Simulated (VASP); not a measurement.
# From one sheet to two: 2H-MoS2 monolayer, part 4 of 6

Aim: relax 2H-MoS2 monolayer, place its levels against the vacuum, then find how two sheets stack and bind.

VASP 6.6.1, plane waves and PAW; the level of theory is named at each step.

So far. Step 6 (The slab in a field, field 0.1): Energy at zero smearing: -16.57798 eV. Step 7 (With spin-orbit coupling): The path shows a direct gap of 1.68 eV (valence top at K, conduction bottom at K).

### 8. A rigid stacking

This step: optB86b-vdW, no spin polarisation; plane waves and PAW (Mo, S) (VASP 6.6.1).

System of this step: bilayer of 2H-MoS2 monolayer. The cell holds 6 atoms: 2 Mo and 4 S. Cell: a = 3.162 Å, b = 3.162 Å, c = 26.386 Å, α = 90.0°, β = 90.0°, γ = 120.0°. upper sheet same orientation, shifted by (0.00, 0.00). Vacuum lies along c.

Two rigid sheets are set at a typed distance in several high-symmetry stackings, to find where to start. The upper sheet is shifted or turned in the plane and never flipped over.

File INCAR:

```
SYSTEM = MoS2
PREC = Normal
ENCUT = 350
EDIFF = 1E-05
NELM = 120
ISMEAR = 0
SIGMA = 0.03
LREAL = .FALSE.
ALGO = Fast
GGA = MK
AGGAC = 0
LUSE_VDW = .TRUE.
PARAM1 = 0.1234
PARAM2 = 1
LASPH = .TRUE.
NBANDS = 24
LORBIT = 11
LWAVE = .FALSE.
LCHARG = .FALSE.
KPAR = 4
IDIPOL = 3
LDIPOL = .TRUE.
DIPOL = 0.5 0.5 0.5
```

File POSCAR:

```
MoS2
1.0
    3.1622533470      0.0000000000      0.0000000000
   -1.5811266735      2.7385917316      0.0000000000
    0.0000000000      0.0000000000     26.3863808920
Mo S
2 4
Direct
    0.3333333300      0.6666666700      0.3816967300
    0.3333333300      0.6666666700      0.6183032700
    0.6666666700      0.3333333300      0.3221358800
    0.6666666700      0.3333333300      0.4412575800
    0.6666666700      0.3333333300      0.5587424200
    0.6666666700      0.3333333300      0.6778641200
```

File KPOINTS:

```
Automatic mesh
0
Gamma
12 12 1
0 0 0
```

PAW data sets: Mo and S (PBE family, release 64).

Run with:

```sh
$ mpirun -np 4 vasp_std
```

What it wrote:

```text
[banner, memory and clock lines left out]
running    4 mpi-ranks, on    1 nodes
 distrk:  each k-point on    1 cores,    4 groups
 distr:  one band on    1 cores,    1 groups

 POSCAR found type information on POSCAR MoS
 POSCAR found :  2 types and       6 ions
 [... a notice as in an earlier step ...]

 [... a notice as in an earlier step ...]

 LDA part: xc-table for (Slater+PW92), standard interpolation
 POSCAR, INCAR and KPOINTS ok, starting setup
 FFT: planning ... GRIDC
 FFT: planning ... GRID_SOFT
 FFT: planning ... GRID
 WAVECAR not read
 entering main loop
       N       E                     dE             d eps       ncg     rms          rms(c)
DAV:   1     0.225478761274E+03    0.22548E+03   -0.11794E+04   912   0.886E+02
DAV:   2    -0.136198649256E+02   -0.23910E+03   -0.23244E+03  1344   0.216E+02
DAV:   3    -0.356302656113E+02   -0.22010E+02   -0.21783E+02  1192   0.747E+01
DAV:   4    -0.362799749295E+02   -0.64971E+00   -0.64765E+00  1344   0.142E+01
DAV:   5    -0.362942577922E+02   -0.14283E-01   -0.14278E-01  1160   0.210E+00    0.354E+01
RMM:   6    -0.338408187850E+02    0.24534E+01   -0.15343E+01   965   0.162E+01    0.117E+01
RMM:   7    -0.333337661188E+02    0.50705E+00   -0.33926E+00   918   0.932E+00    0.939E+00
RMM:   8    -0.332243425857E+02    0.10942E+00   -0.14867E+00   970   0.630E+00    0.220E+00
RMM:   9    -0.332171421448E+02    0.72004E-02   -0.25252E-01  1087   0.299E+00    0.102E+00
RMM:  10    -0.332163847830E+02    0.75736E-03   -0.62828E-02  1238   0.109E+00    0.412E-01
RMM:  11    -0.332148560541E+02    0.15287E-02   -0.98396E-03  1174   0.486E-01    0.179E-01
RMM:  12    -0.332145679944E+02    0.28806E-03   -0.24136E-03  1273   0.233E-01    0.717E-02
RMM:  13    -0.332142816027E+02    0.28639E-03   -0.51206E-04  1239   0.114E-01    0.474E-02
RMM:  14    -0.332141800981E+02    0.10150E-03   -0.21513E-04  1222   0.640E-02    0.246E-02
RMM:  15    -0.332141762477E+02    0.38504E-05   -0.69510E-05  1069   0.419E-02
   1 F= -.33214176E+02 E0= -.33214176E+02  d E =-.640115E-17
```

The job ended after 18 s (4 MPI ranks of AMD EPYC 9R45, shared host; peak memory 1.4 GiB; 69 s of CPU time).

Parts of OUTCAR (step 8):

```text
   k-points           NKPTS =     19   k-points in BZ     NKDIM =     19   number of bands    NBANDS=     24

   ENCUT  =  350.0 eV  25.72 Ry    5.07 a.u.   4.82  4.82 40.25*2*pi/ulx,y,z

   NELECT =      36.0000    total number of electrons

 E-fermi :  -0.2106

 k-point     1 :       0.0000    0.0000    0.0000
  band No.  band energies     occupation
    ...
     14      -2.2773      2.00000
     15      -2.2773      2.00000
     16      -2.1560      2.00000
     17      -1.1873      2.00000
     18      -0.3764      2.00000
     19       1.8993      0.00000
     20       1.9063      0.00000
     21       2.0089      0.00000
     22       2.0820      0.00000
     23       2.1287      0.00000
    ...

Total vdW correction in eV:      5.7716575

  Total        0.1458001      0.1458001      1.6807934      0.0000000      0.0000000     -0.0000000
  in kB        1.0222676      1.0222676     11.7847710      0.0000000      0.0000000     -0.0000000
  external PRESSURE =       4.6097687 kB  Pullay stress =       0.0000000 kB

 POSITION                                       TOTAL-FORCE (eV/Angst)
 -----------------------------------------------------------------------------------
     -0.00000      1.82573     10.07160         0.000000     -0.000000     -0.072002
     -0.00000      1.82573     16.31479         0.000000     -0.000000      0.072002
      1.58113      0.91286      8.50000        -0.000000      0.000000     -0.016795
      1.58113      0.91286     11.64319         0.000000     -0.000000     -0.362806
      1.58113      0.91286     14.74319        -0.000000     -0.000000      0.362806
      1.58113      0.91286     17.88638         0.000000      0.000000      0.016795
 -----------------------------------------------------------------------------------
    total drift:                               -0.000029      0.000017      0.000000

  FREE ENERGIE OF THE ION-ELECTRON SYSTEM (eV)
  ---------------------------------------------------
  free  energy   TOTEN  =       -33.2141762477 eV

  energy  without entropy=      -33.2141762477  energy(sigma->0) =      -33.21417625

Total vdW correction in eV:      5.7717227

 vacuum level on the upper side and lower side of the slab         4.998         4.998

[... 2 parts as in an earlier step ...]

[... 14 further parts left out ...]
```

Numbers from this step:

```yaml
electronic_cycles: 15
electrons: 36
free_energy_toten: -33.21 eV
fermi_energy: -0.2106 eV
gap_on_the_k_mesh: 1.182 eV
least_direct_gap_on_the_k_mesh: 1.713 eV
```

Force by atom:

| atom | x (eV/Å) | y (eV/Å) | z (eV/Å) | size |
| --- | --- | --- | --- | --- |
| Mo1 | 0.000 | 0.000 | -0.072 | 0.072 |
| Mo2 | 0.000 | 0.000 | 0.072 | 0.072 |
| S3 | 0.000 | 0.000 | -0.017 | 0.017 |
| S4 | 0.000 | 0.000 | -0.363 | 0.363 |
| S5 | 0.000 | 0.000 | 0.363 | 0.363 |
| S6 | 0.000 | 0.000 | 0.017 | 0.017 |

Energy at zero smearing: -33.21418 eV.

### 9. A rigid stacking

INCAR is that of step 8.

File POSCAR:

```
MoS2
1.0
    3.1622533470      0.0000000000      0.0000000000
   -1.5811266735      2.7385917316      0.0000000000
    0.0000000000      0.0000000000     26.3863808920
Mo S
2 4
Direct
    0.3333333300      0.6666666700      0.3816967300
    0.6666666700      0.3333333300      0.6183032700
    0.6666666700      0.3333333300      0.3221358800
    0.6666666700      0.3333333300      0.4412575800
    0.0000000000      1.0000000000      0.5587424200
    0.0000000000      1.0000000000      0.6778641200
```

KPOINTS is that of step 8.

Run with:

```sh
$ mpirun -np 4 vasp_std
```

What it wrote:

```text
[... set-up lines as in an earlier step ...]
 entering main loop
       N       E                     dE             d eps       ncg     rms          rms(c)
DAV:   1     0.225442528992E+03    0.22544E+03   -0.11772E+04   912   0.886E+02
DAV:   2    -0.141367567668E+02   -0.23958E+03   -0.23391E+03  1360   0.216E+02
DAV:   3    -0.358514052739E+02   -0.21715E+02   -0.21523E+02  1208   0.740E+01
DAV:   4    -0.364252992122E+02   -0.57389E+00   -0.57225E+00  1304   0.133E+01
[...]
RMM:  14    -0.333744832515E+02    0.29926E-03   -0.99657E-05  1035   0.405E-02    0.494E-02
RMM:  15    -0.333744236105E+02    0.59641E-04   -0.81965E-05  1045   0.353E-02    0.176E-02
RMM:  16    -0.333744278938E+02   -0.42833E-05   -0.59858E-05  1021   0.367E-02
   1 F= -.33374428E+02 E0= -.33374428E+02  d E =-.224782E-11
```

Wall time 19 s (4 MPI ranks); peak memory 1.4 GiB.

From OUTCAR (step 9):

```text
  Total        0.1712255      0.1712255     -0.0719583      0.0000000     -0.0000000      0.0000000
  in kB        1.2005359      1.2005359     -0.5045309      0.0000000     -0.0000000      0.0000000
  external PRESSURE =       0.6321803 kB  Pullay stress =       0.0000000 kB

 POSITION                                       TOTAL-FORCE (eV/Angst)
 -----------------------------------------------------------------------------------
     -0.00000      1.82573     10.07160        -0.000000      0.000000      0.000900
      1.58113      0.91286     16.31479        -0.000000      0.000000      0.018151
      1.58113      0.91286      8.50000        -0.000000      0.000000     -0.009398
      1.58113      0.91286     11.64319         0.000000     -0.000000      0.036985
      0.00000      0.00000     14.74319        -0.000000      0.000000     -0.048676
      0.00000      0.00000     17.88638        -0.000000      0.000000      0.002039
 -----------------------------------------------------------------------------------
    total drift:                               -0.000016      0.000012      0.001087

  FREE ENERGIE OF THE ION-ELECTRON SYSTEM (eV)
  ---------------------------------------------------
  free  energy   TOTEN  =       -33.3744278938 eV

  energy  without entropy=      -33.3744278938  energy(sigma->0) =      -33.37442789

[... 2 parts as in an earlier step ...]

[... 1 further part left out ...]
[key lines of the parts left out:]
E-fermi :  -0.3751
```

Energy at zero smearing: -33.37443 eV.

### 10. A rigid stacking

INCAR is that of step 9.

Changes to POSCAR since step 9:

```diff
@@ -12,3 +12,3 @@
     0.6666666700      0.3333333300      0.4412575800
-    0.0000000000      1.0000000000      0.5587424200
-    0.0000000000      1.0000000000      0.6778641200
+    0.3333333300      0.6666666700      0.5587424200
+    0.3333333300      0.6666666700      0.6778641200
```

KPOINTS is that of step 9.

Run with:

```sh
$ mpirun -np 4 vasp_std
```

What it wrote:

```text
[... set-up lines as in an earlier step ...]
 entering main loop
       N       E                     dE             d eps       ncg     rms          rms(c)
DAV:   1     0.226030298618E+03    0.22603E+03   -0.11772E+04   912   0.886E+02
DAV:   2    -0.131536645720E+02   -0.23918E+03   -0.23255E+03  1336   0.215E+02
DAV:   3    -0.357246353688E+02   -0.22571E+02   -0.22337E+02  1184   0.748E+01
DAV:   4    -0.364248121900E+02   -0.70018E+00   -0.69712E+00  1312   0.143E+01
[...]
RMM:  17    -0.333758014863E+02   -0.11960E-04   -0.10236E-05   754   0.140E-02    0.469E-03
RMM:  18    -0.333758171447E+02   -0.15658E-04   -0.15102E-05   763   0.129E-02    0.587E-03
RMM:  19    -0.333758222450E+02   -0.51003E-05   -0.64616E-06   688   0.120E-02
   1 F= -.33375822E+02 E0= -.33375822E+02  d E =-.107632E-15
```

The job ended after 23 s (4 MPI ranks; peak memory 1.4 GiB).

From OUTCAR (step 10):

```text
  Total        0.1125176      0.1125176     -0.0471560     -0.0000000      0.0000000      0.0000000
  in kB        0.7889093      0.7889093     -0.3306312     -0.0000000      0.0000000      0.0000000
  external PRESSURE =       0.4157291 kB  Pullay stress =       0.0000000 kB

 POSITION                                       TOTAL-FORCE (eV/Angst)
 -----------------------------------------------------------------------------------
     -0.00000      1.82573     10.07160        -0.000000     -0.000000     -0.023047
      1.58113      0.91286     16.31479         0.000000     -0.000000      0.023047
      1.58113      0.91286      8.50000         0.000000     -0.000000     -0.011552
      1.58113      0.91286     11.64319        -0.000000     -0.000000      0.055870
     -0.00000      1.82573     14.74319         0.000000      0.000000     -0.055870
     -0.00000      1.82573     17.88638        -0.000000      0.000000      0.011552
 -----------------------------------------------------------------------------------
    total drift:                                0.000000      0.000000      0.000000

  FREE ENERGIE OF THE ION-ELECTRON SYSTEM (eV)
  ---------------------------------------------------
  free  energy   TOTEN  =       -33.3758222450 eV

  energy  without entropy=      -33.3758222450  energy(sigma->0) =      -33.37582225

[... 2 parts as in an earlier step ...]

[... 1 further part left out ...]
[key lines of the parts left out:]
E-fermi :  -0.3341
```

Energy at zero smearing: -33.37582 eV.

### 11. A rigid stacking

INCAR is that of step 10.

File POSCAR:

```
MoS2
1.0
    3.1622533470      0.0000000000      0.0000000000
   -1.5811266735      2.7385917316      0.0000000000
    0.0000000000      0.0000000000     26.3863808920
Mo S
2 4
Direct
    0.3333333300      0.6666666700      0.3816967300
    0.0000000000      1.0000000000      0.6183032700
    0.6666666700      0.3333333300      0.3221358800
    0.6666666700      0.3333333300      0.4412575800
    0.6666666700      0.3333333300      0.5587424200
    0.6666666700      0.3333333300      0.6778641200
```

KPOINTS is that of step 10.

Run with:

```sh
$ mpirun -np 4 vasp_std
```

What it wrote:

```text
[... set-up lines as in an earlier step ...]
 entering main loop
       N       E                     dE             d eps       ncg     rms          rms(c)
DAV:   1     0.226826590870E+03    0.22683E+03   -0.11774E+04   912   0.886E+02
DAV:   2    -0.128848592756E+02   -0.23971E+03   -0.23202E+03  1320   0.215E+02
DAV:   3    -0.356099566466E+02   -0.22725E+02   -0.22501E+02  1216   0.754E+01
DAV:   4    -0.362892745386E+02   -0.67932E+00   -0.67706E+00  1320   0.143E+01
[...]
RMM:  15    -0.332290810873E+02   -0.19314E-04   -0.11440E-04  1083   0.494E-02    0.110E-02
RMM:  16    -0.332291923384E+02   -0.11125E-03   -0.73369E-05   943   0.353E-02    0.192E-02
RMM:  17    -0.332291970730E+02   -0.47346E-05   -0.89393E-06   739   0.148E-02
   1 F= -.33229197E+02 E0= -.33229197E+02  d E =-.339429E-13
```

Run time: 21 s. Hardware: 4 MPI ranks; peak memory 1.4 GiB; 79 s of CPU time.

OUTCAR, selected parts (step 11):

```text
  Total        0.1442907      0.1442907      1.4849811      0.0000000      0.0000000      0.0000000
  in kB        1.0116845      1.0116845     10.4118456      0.0000000      0.0000000      0.0000000
  external PRESSURE =       4.1450715 kB  Pullay stress =       0.0000000 kB

 POSITION                                       TOTAL-FORCE (eV/Angst)
 -----------------------------------------------------------------------------------
     -0.00000      1.82573     10.07160        -0.000000     -0.000000     -0.072711
      0.00000      0.00000     16.31479         0.000000      0.000000      0.072711
      1.58113      0.91286      8.50000        -0.000000     -0.000000     -0.015829
      1.58113      0.91286     11.64319         0.000000     -0.000000     -0.322707
      1.58113      0.91286     14.74319        -0.000000     -0.000000      0.322707
      1.58113      0.91286     17.88638        -0.000000     -0.000000      0.015829
 -----------------------------------------------------------------------------------
    total drift:                               -0.000046      0.000025     -0.000061

  FREE ENERGIE OF THE ION-ELECTRON SYSTEM (eV)
  ---------------------------------------------------
  free  energy   TOTEN  =       -33.2291970730 eV

  energy  without entropy=      -33.2291970730  energy(sigma->0) =      -33.22919707

[... 2 parts as in an earlier step ...]

[... 1 further part left out ...]
[key lines of the parts left out:]
E-fermi :  -0.2215
```

Energy at zero smearing: -33.22920 eV.

### 12. A rigid stacking

INCAR is that of step 11.

File POSCAR:

```
MoS2
1.0
    3.1622533470      0.0000000000      0.0000000000
   -1.5811266735      2.7385917316      0.0000000000
    0.0000000000      0.0000000000     26.3863808920
Mo S
2 4
Direct
    0.3333333300      0.6666666700      0.3816967300
    0.3333333300      0.6666666700      0.6183032700
    0.6666666700      0.3333333300      0.3221358800
    0.6666666700      0.3333333300      0.4412575800
    1.0000000000      0.0000000000      0.5587424200
    1.0000000000      0.0000000000      0.6778641200
```

KPOINTS is that of step 11.

Run with:

```sh
$ mpirun -np 4 vasp_std
```

What it wrote:

```text
[... set-up lines as in an earlier step ...]
 entering main loop
       N       E                     dE             d eps       ncg     rms          rms(c)
DAV:   1     0.225148628515E+03    0.22515E+03   -0.11778E+04   912   0.886E+02
DAV:   2    -0.141500286451E+02   -0.23930E+03   -0.23329E+03  1344   0.216E+02
DAV:   3    -0.358092847069E+02   -0.21659E+02   -0.21458E+02  1216   0.743E+01
DAV:   4    -0.364106610338E+02   -0.60138E+00   -0.59968E+00  1320   0.138E+01
[...]
RMM:  13    -0.333607460056E+02    0.24091E-03   -0.50648E-04  1360   0.104E-01    0.556E-02
RMM:  14    -0.333605319873E+02    0.21402E-03   -0.16310E-04  1141   0.526E-02    0.264E-02
RMM:  15    -0.333605361126E+02   -0.41253E-05   -0.38937E-05   898   0.272E-02
   1 F= -.33360536E+02 E0= -.33360536E+02  d E =-.330841E-16
```

Wall time 18 s (4 MPI ranks); peak memory 1.4 GiB; 69 s of CPU time.

From OUTCAR (step 12):

```text
  Total        0.2191762      0.2191762      0.0123115     -0.0000000      0.0000000      0.0000000
  in kB        1.5367396      1.5367396      0.0863212     -0.0000000      0.0000000      0.0000000
  external PRESSURE =       1.0532668 kB  Pullay stress =       0.0000000 kB

 POSITION                                       TOTAL-FORCE (eV/Angst)
 -----------------------------------------------------------------------------------
     -0.00000      1.82573     10.07160         0.000000     -0.000000      0.006281
     -0.00000      1.82573     16.31479        -0.000000      0.000000     -0.006281
      1.58113      0.91286      8.50000         0.000000     -0.000000     -0.019641
      1.58113      0.91286     11.64319        -0.000000      0.000000      0.014755
      0.00000      0.00000     14.74319        -0.000000      0.000000     -0.014755
      0.00000      0.00000     17.88638         0.000000      0.000000      0.019641
 -----------------------------------------------------------------------------------
    total drift:                               -0.000032      0.000010      0.000583

  FREE ENERGIE OF THE ION-ELECTRON SYSTEM (eV)
  ---------------------------------------------------
  free  energy   TOTEN  =       -33.3605361126 eV

  energy  without entropy=      -33.3605361126  energy(sigma->0) =      -33.36053611

[... 2 parts as in an earlier step ...]

[... 1 further part left out ...]
[key lines of the parts left out:]
E-fermi :  -0.3362
```

Energy at zero smearing: -33.36054 eV.

(Part 4 of 6 ends here.)

[Lines on the potential files, build, host, timing and source positions are cut from VASP's logs without a mark.]

[Logs are printed without paths, hosts, clocks, repeated set-up lines and the standing remarks that a program may print on its own settings, such as how far it seeks lower states.]

[Hosts, paths, dates, database ids (printed as entryN), source tags and the programs' standing remarks are cut or masked in the printed files.]

[Runs that stopped without an error message from VASP are left out.]

[In band tables of VASP the shares of atoms and orbitals are scaled to a sum of 1 inside the atoms' spheres.]
